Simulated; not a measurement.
# Rb, beta-Sn type: geometry optimisation

The calculation used DFT, RPBE, plane waves (420 eV) with PAW, scalar-relativistic. The PAW files were generated under PBE, with cores re-solved for the functional.

k-point mesh 8×8×5, Fermi-Dirac smearing 0.1 eV, no spin polarisation. Cell and atoms relax.

Starting structure:

```yaml
crystal:
  lattice:
    - [-4.3752418631, 4.3752418631, 2.3888820573]
    - [4.3752418631, -4.3752418631, 2.3888820573]
    - [4.3752418631, 4.3752418631, -2.3888820573]
  atoms:
    - { symbol: Rb, position: [0.0, 0.0, 0.0] }
    - { symbol: Rb, position: [0.75, 0.25, 0.5] }
hamiltonian:
  xc: rpbe
  pseudopotentials:
    kind: paw
    paw:
      Rb: "pseudopotentials/Rb.paw"
basis:
  ecutwfc: 420
  fft_grid_basis: typed
kpoints:
  mp_grid: { grid: [8, 8, 5], shift: [0, 0, 0] }
magnetization:
  spin_polarized: false
scf:
  occupations: { method: fermi_dirac, width: 0.1 }
relax:
  max_steps: 60
  f_tol: 0.01
  cell: {}
```

**Question.** What cell does the relaxation end in?

**Answer.** C2/c with a = 5.065 Å, b = 9.340 Å, c = 8.860 Å, β = 104.64°; 101.39 Å³ per atom against 91.46 at the start (10.9 %).

The cell has left the beta-Sn structure type; it ends in C2/c.

**Question.** How much energy does the relaxation gain?

**Answer.** 65.5 meV per atom.

Path of the relaxation (the plane waves are chosen anew near the end, which can shift the energy a little):

| step | E − E(final) (meV/atom) | V (Å³/atom) | P (GPa) | max force (eV/Å) |
| --- | --- | --- | --- | --- |
| 0 | 65.53 | 91.460 | 0.37 | 0.000 |
| 1 | 62.56 | 92.808 | 0.33 | 0.000 |
| 2 | 51.08 | 103.267 | 0.04 | 0.000 |
| 3 | 50.62 | 105.498 | 0.00 | 0.000 |
| 4 | 50.52 | 106.223 | -0.01 | 0.000 |
| 5 | 50.02 | 108.519 | -0.05 | 0.000 |
| 6 | 48.13 | 110.799 | -0.09 | 0.000 |
| 7 | 44.49 | 112.257 | -0.12 | 0.000 |
| 8 | 38.74 | 112.917 | -0.15 | 0.000 |
| 9 | 31.06 | 112.818 | -0.17 | 0.001 |
| 10 | 22.85 | 112.110 | -0.19 | 0.001 |
| 11 | 11.72 | 107.302 | -0.14 | 0.000 |
| 12 | 4.73 | 101.159 | -0.02 | 0.001 |
| 13 | 3.15 | 99.174 | 0.02 | 0.001 |
| 14 | 2.89 | 98.850 | 0.04 | 0.000 |
| 15 | 2.62 | 99.911 | 0.01 | 0.001 |
| 16 | 2.56 | 100.435 | 0.00 | 0.001 |
| 17 | 0.53 | 100.435 | 0.03 | 0.001 |
| 18 | 0.00 | 101.393 | 0.01 | 0.001 |
| 19 | 0.00 | 101.393 | 0.01 | 0.001 |

The k-point mesh keeps fewer symmetry operations than the starting structure has, so the cell can leave it.

Run time: the RPBE relaxation behind this (2 atoms in its input) took 84 s of wall time on 2 threads (processor not recorded). The program was a development build.
